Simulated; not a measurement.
# Relaxing rubidium (dhcp)

The calculation used an electronic-structure code, DFT, LDA (PW92), plane waves (420 eV) with PAW, scalar-relativistic. The PAW files were generated under PBE, with cores re-solved for the functional.

k-point mesh 7×7×2, Fermi-Dirac smearing 0.1 eV, no spin polarisation. Cell and atoms relax.

Starting structure:

```
Rb
1.0
     4.97566    0.00000    0.00000
    -2.48783    4.30905    0.00000
     0.00000    0.00000   16.25051
Rb
4
Direct
  0.00000 0.00000 0.00000
  0.00000 0.00000 0.50000
  0.33333 0.66667 0.25000
  0.66667 0.33333 0.75000
```

**Question.** What cell does the relaxation end in?

**Answer.** P6_3/mmc with a = 4.780 Å, c = 15.785 Å (c/a = 3.302); 78.08 Å³ per atom against 87.10 at the start (-10.4 %).

**Question.** How much energy does the relaxation gain?

**Answer.** 10.2 meV per atom.

Timing: the run behind this (4 atoms in its input) needed 11 s of wall time on 2 threads of Intel Xeon Platinum 8488C (Sapphire Rapids). The host was shared, so the time is rough. The program was a development build.
